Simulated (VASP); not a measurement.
A run of VASP 6.6.1 is set up as follows.

INCAR

```
SYSTEM = Co
PREC = Accurate
ENCUT = 520
EDIFF = 1E-6
ISMEAR = -1
SIGMA = 0.1
LREAL = .FALSE.
LASPH = .TRUE.
NELM = 80
ALGO = Normal
ISIF = 2
LWAVE = .FALSE.
LCHARG = .FALSE.
NBANDS = 10
```

Contents of KPOINTS:

```
Automatic mesh
0
G
  14 14 14
  0 0 0
```

Contents of POSCAR:

```
Co
1.0
    2.2247716226      0.0000000000      0.0000000000
    0.0000000000      2.2247716226      0.0000000000
    0.0000000000      0.0000000000      2.2247716226
Co
1
Direct
    0.0000000000      0.0000000000      0.0000000000
```

Potentials or basis: VASP PAW LDA potentials, release 64 (Co).

Run with:

```console
$ cat potpaw_LDA.64/Co/POTCAR > POTCAR
$ mpirun -np 1 vasp_std > vasp.out
```

(1) What does it give for the pressure?

(2) Estimate the band gap on the k mesh.

Answers

(1) -1.0 GPa.

(2) none (metal or under the smearing width).

Caveat: the run has no spin polarisation.

The LDA single point behind this took 7.4 s (wall time) on one MPI rank of Intel Xeon Platinum 8559C (Emerald Rapids). The host was shared, so the time is rough.
